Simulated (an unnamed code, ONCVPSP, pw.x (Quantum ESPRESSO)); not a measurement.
What a changed setting does to a pw.x run (bcc Zr)

Potential: optimised norm-conserving Vanderbilt (ONCV), ONCVPSP 4.0.1, LDA (Perdew-Wang 92); core [Ar] 3d10, reference 4s2 4p6 4d2 5s0.5; waves: 4s+5s: rc 1.80 bohr, ncon 4, nbas 7, qcut 6.6 1/bohr, 2 projectors; 4p: rc 2.10 bohr, ncon 4, nbas 7, qcut 7.5 1/bohr, 2 projectors, debl 1.4 Ha; 4d: rc 2.15 bohr, ncon 4, nbas 9, qcut 5.7 1/bohr, 2 projectors, debl 3.4 Ha; local part: polynomial inside 1.75 bohr (lpopt 5, dvloc0 0 Ha); core correction: none. In the p channel the program set the typed energies aside and used -1.582, 0.250 Ha.

The reference run (k-mesh 13³, cutoffs 45/180 Ry, Fermi–Dirac 0.01 Ry, mixing_beta 0.4, conv_thr 1e-9, no spin) gives -0.30 GPa at 21.346 Å³/atom, where all-electron LAPW gives -0.43 GPa. This run, with its own iteration cap, changes degauss to 1e-05, a wrong or extreme entry chosen on purpose.

```
&control
  calculation='scf', prefix='x', pseudo_dir='./', outdir='./tmp', tstress=.true., disk_io='none'
/
&system
  ibrav=0, nat=1, ntyp=1, ecutwfc=45, ecutrho=180, nbnd=14,
  occupations='smearing', smearing='fd', degauss=1e-05
/
&electrons
  conv_thr=1e-09, mixing_beta=0.4, electron_maxstep=70
/
ATOMIC_SPECIES
Zr 1.0 Zr.UPF
CELL_PARAMETERS angstrom
  -1.74750665 1.74750665 1.74750665
  1.74750665 -1.74750665 1.74750665
  1.74750665 1.74750665 -1.74750665
ATOMIC_POSITIONS crystal
Zr 0.0000 0.0000 0.0000
K_POINTS automatic
13 13 13 0 0 0
```

```bash
pw.x < Zr.scf.in > Zr.scf.out
```

Question: How does the run end?

Answer: It converges in 8 iterations; the free energy moves by +51.0 meV/atom and the pressure by -0.58 GPa. With next to no smearing the run approaches the zero-width result on this mesh, which converges more slowly with k-points.

```
Message from routine setup:
     using ibrav=0 with symmetry is DISCOURAGED, use correct ibrav instead
     lattice parameter (alat)  =       5.7198  a.u.
     unit-cell volume          =     144.0499 (a.u.)^3
     number of electrons       =        12.00
     number of Kohn-Sham states=           14
     kinetic-energy cutoff     =      45.0000  Ry
     charge density cutoff     =     180.0000  Ry
     scf convergence threshold =      1.0E-09
     Exchange-correlation= SLA  PW   NOGX NOGC
     number of k points=    84  Fermi-Dirac smearing, width (Ry)=  0.0000
     iteration #  1     ecut=    45.00 Ry     beta= 0.40
     total energy              =     -94.78201419 Ry
     estimated scf accuracy    <       1.38447624 Ry
     iteration #  2     ecut=    45.00 Ry     beta= 0.40
     total energy              =     -94.78783126 Ry
     estimated scf accuracy    <       0.16456309 Ry
     iteration #  3     ecut=    45.00 Ry     beta= 0.40
     total energy              =     -94.82548639 Ry
     estimated scf accuracy    <       0.00176629 Ry
     iteration #  4     ecut=    45.00 Ry     beta= 0.40
     total energy              =     -94.82564681 Ry
     estimated scf accuracy    <       0.00047154 Ry
     iteration #  5     ecut=    45.00 Ry     beta= 0.40
     total energy              =     -94.82573791 Ry
     estimated scf accuracy    <       0.00000605 Ry
     iteration #  6     ecut=    45.00 Ry     beta= 0.40
     total energy              =     -94.82573843 Ry
     estimated scf accuracy    <       0.00000115 Ry
     iteration #  7     ecut=    45.00 Ry     beta= 0.40
     total energy              =     -94.82573850 Ry
     estimated scf accuracy    <       0.00000003 Ry
     iteration #  8     ecut=    45.00 Ry     beta= 0.40
     the Fermi energy is    14.9265 ev
!    total energy              =     -94.82573851 Ry
     estimated scf accuracy    <          8.9E-10 Ry
     smearing contrib. (-TS)   =      -0.00000030 Ry
     The total energy is F=E-TS. E is the sum of the following terms:
     one-electron contribution =     -16.95561167 Ry
     hartree contribution      =      13.24570945 Ry
     xc contribution           =     -11.76989619 Ry
     ewald contribution        =     -79.34593980 Ry
     convergence has been achieved in   8 iterations
          total   stress  (Ry/bohr**3)                   (kbar)     P=       -8.74
     Message from routine punch:
     Nothing written, as per user request (disk_io='none')
```

The run took about 6.3 s on one core of a shared host (Intel(R) Xeon(R) Platinum 8488C, 96 threads, 744 GiB, load 32).

The version of Quantum ESPRESSO was 7.5.
